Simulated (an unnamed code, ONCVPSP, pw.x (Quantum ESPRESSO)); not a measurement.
**From atom to crystal: ONCV potential for tantalum**

- Element: tantalum (Ta)
- Generator: ONCVPSP 4.0.1.1 (patched build)
- Type: optimised norm-conserving Vanderbilt (ONCV)
- Functional: PBE
- Relativity: scalar-relativistic
- Frozen core: [Kr] 4d10 4f14
- Valence charge: 13
- Reference configuration: 5s2 5p6 5d3 6s2
- Partial waves: 5s+6s: rc 2.05 bohr, ncon 4, nbas 8, qcut 7.1 1/bohr, 2 projectors; 5p: rc 1.75 bohr, ncon 4, nbas 8, qcut 10.1 1/bohr, 2 projectors, debl 1.9 Ha; 5d: rc 2.85 bohr, ncon 4, nbas 8, qcut 6 1/bohr, 1 projector
- Local potential: polynomial inside 1.10 bohr (lpopt 5, dvloc0 0 Ha)
- Core correction: Teter function, fcfact 1.75, rcfact 1.65

Atomic tests: cutoffs needed: 27 Ha and 33 Ha (the cutoffs (Ha) at which the residual kinetic energy of the hardest occupied pseudo-wave falls to 1 and 0.1 mHa per electron); ghost test: no bound ghost flagged; GHOST(+) flagged for s at 42.3 eV, p at 301.8 eV; largest excitation error: -688 meV (all-electron minus pseudo) for 5s1 5p6 5d3 6s2, out of 4 test configurations.

Crystal test: bcc Ta in pw.x 7.5, no spin, 14³ k-points, Fermi–Dirac smearing 0.01 Ry, cutoffs 80/320 Ry. The reference is all-electron LAPW (unnamed code) with the same functional, mesh and smearing; V0 and B0 come from Birch–Murnaghan fits to the pressures at five volumes. Errors are pseudo minus all-electron; Δ is the rms difference of the E(V) curves that follow from these fits, minima aligned, over ±6 % about the mean V0. Mesh and smearing are coarse, so the numbers serve the comparison and aren't converged zero-temperature values; the lattice is a test structure that the element need not adopt.

All-electron: a0 = 3.321 Å (V0 = 18.31 Å³/atom), B0 = 193.2 GPa.

Task: How far does the potential miss the all-electron equation of state?

Result: mean pressure error (GPa): -2.02; a0 (Å): 3.309; a0 error (%): -0.34; B0 error (%): -0.5; Δ (meV/atom): 7.9. The largest radius (2.85 bohr) exceeds half the bond length (2.71 bohr), so the spheres overlap, which is one possible source of error among others. The generator flags a localised state at positive energy (s at 42 eV).

```
V (Å³/atom)  P all-electron (GPa)  P pseudo (GPa)
     17.282                 12.43            9.95
     17.737                  6.48            4.26
     18.192                  1.22           -0.77
     18.647                 -3.44           -5.23
     19.102                 -7.57           -9.18
```

Task: At the middle volume, how do free energy and pressure move when the wave cutoff is lowered (ecutrho kept at four times it)?

Result:

```tsv
cutoff (Ry)	shift of F (meV/atom)	shift of P (GPa)
36	+1636.3	-38.72
48	+341.9	-14.25
64	+21.4	-1.54
```

The run at the middle volume (104 k-points, 7 iterations) took about 29 s on one core of a shared host (Neoverse-N1, 64 threads, 124 GiB, load 60).
